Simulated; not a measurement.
# KCl: a single-point run

Aim: a sound single-point run of KCl. The structure is shown as the input types it. The cell is built on a prototype (CsCl type) and needn't be the phase found in nature.

Computed with an electronic-structure code (density functional or hybrid calculation with the settings of its input, plane waves (as first typed), unless a step's input says otherwise).

1 further run of the same task is left out (it didn't finish).

## 1. The starting structure

It takes space group Pm-3m (No. 221, cubic). The conventional cell has a = 3.771 Å, b = 3.771 Å, c = 3.771 Å, α = 90.00°, β = 90.00°, γ = 90.00°. K (site symmetry m-3m) has 8 Cl at 3.27 Å as nearest neighbours. Cl (site symmetry m-3m) is surrounded by 8 K at 3.27 Å.

As a file:

```cif
data_structure
_symmetry_space_group_name_H-M 'Pm-3m'
_symmetry_Int_Tables_number 221
_cell_length_a 3.7712
_cell_length_b 3.7712
_cell_length_c 3.7712
_cell_angle_alpha 90.000
_cell_angle_beta 90.000
_cell_angle_gamma 90.000
_cell_volume 53.63
loop_
_atom_site_label
_atom_site_type_symbol
_atom_site_symmetry_multiplicity
_atom_site_Wyckoff_symbol
_atom_site_fract_x
_atom_site_fract_y
_atom_site_fract_z
_atom_site_occupancy
K1 K 1 a 0.00000 0.00000 0.00000 1
Cl1 Cl 1 b 0.50000 0.50000 0.50000 1
```

## 2. The run

Contents of input.yaml:

```yaml
crystal:
  lattice:
    - [3.7711682906, 0.0, 0.0]
    - [0.0, 3.7711682906, 0.0]
    - [0.0, 0.0, 3.7711682906]
  atoms:
    - { symbol: K, position: [0.0, 0.0, 0.0] }
    - { symbol: Cl, position: [0.5, 0.5, 0.5] }
kpoints:
  mp_grid: { grid: [6, 6, 6] }
hamiltonian:
  xc: pbesol
scf:
  occupations: { method: fixed }
  n_extra_bands: 4
  max_iter: 83
output:
  forces: true
  stress: true
  eigenvalues: true
basis:
  ecutwfc: 160
```

Launch:

```sh
dft run input.yaml --threads 4 --pin off --max-ram 3686MiB --backend cpu --events-out ev --progress --plain --runs-dir out
```

**Question.** How will this run end, and is anything wrong with its input?

The program finished normally, with warnings (cutoff below recommended). Its log warns: «basis.ecutwfc = 160 eV is below the records' recommended 420 eV ...»

In the input, basis.ecutwfc is 160. The basis cutoff is far too low: the plane waves can't represent the orbitals near the cores. The potentials' recommended cutoff is 420 eV.

Run again and compare: delete basis.ecutwfc (the default then holds).

Of two timed runs behind this (inputs of 2 atoms), the shorter took 0.21 s of wall time and the longer 0.28 s, on 4 threads (processor not recorded). Among them: PBEsol single point, 0.28 s. The program was a development build.
